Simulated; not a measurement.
# Relaxing YGa₂

Computed with an electronic-structure code, DFT PBE, scalar-relativistic, plane waves, PAW. Cutoff 420 eV, Γ-centred k mesh, Gaussian smearing, no spin polarisation in the final step.

The start puts YGa₂ on the cadmium chloride structure type (R-3m, No. 166), with Y in place of Cd, Ga in place of Cl, at a guessed volume.

```yaml
crystal:
  lattice:
    - [1.83164, 1.05750, 5.53203]
    - [-1.83164, 1.05750, 5.53203]
    - [0.00000, -2.11500, 5.53203]
  atoms:
    - { symbol: Y, position: [0.00000, 0.00000, 0.00000] }
    - { symbol: Ga, position: [0.75000, 0.75000, 0.75000] }
    - { symbol: Ga, position: [0.25000, 0.25000, 0.25000] }
```

Cell and atoms relax at zero pressure; the relaxation can't lower the symmetry of the start. After a coarse first stage the cell is made exact in the group found at 0.06 Å.

Energies over the elements count from the elements' standard structures at the same level, with no empirical corrections.

Question: Describe the relaxed structure.

Answer: It keeps R-3m (No. 166), but not the shape of the type it started on. Conventional cell: a = 3.965 Å, c = 15.851 Å. Around Y lie 6 Ga at 3.06 Å, 2 Ga at 3.26 Å and 6 Y at 3.96 Å; around Ga lie 3 Ga at 2.60 Å, 3 Y at 3.06 Å and 1 Y at 3.26 Å.

```cif
data_structure
_symmetry_space_group_name_H-M 'R-3m:H'
_symmetry_Int_Tables_number 166
_cell_length_a 3.9646
_cell_length_b 3.9646
_cell_length_c 15.8513
_cell_angle_alpha 90.000
_cell_angle_beta 90.000
_cell_angle_gamma 120.000
_cell_volume 215.77
loop_
_atom_site_label
_atom_site_type_symbol
_atom_site_symmetry_multiplicity
_atom_site_Wyckoff_symbol
_atom_site_fract_x
_atom_site_fract_y
_atom_site_fract_z
_atom_site_occupancy
Y1 Y 3 a 0.00000 0.00000 0.00000 1
Ga1 Ga 6 c 0.00000 0.00000 0.79461 1
```

Question: What are its volume, energy, density and gap?

Answer: The volume per atom is 23.97 Å³, the density is 5.27 g/cm³ and the energy over the elements is -0.36 eV/atom. The gap on the 12×12×12 mesh is 0 eV (a metal).

The final run used a 12×12×12 mesh on its 3-atom cell and 0.10 eV smearing. The k mesh leaves about 4 meV/atom of noise in metals. Symmetry constrained the relaxation, so the result can be a saddle point.

Cost: 3 runs of about 2.2 core-minutes in all, on Arm Neoverse V2 (shared hosts).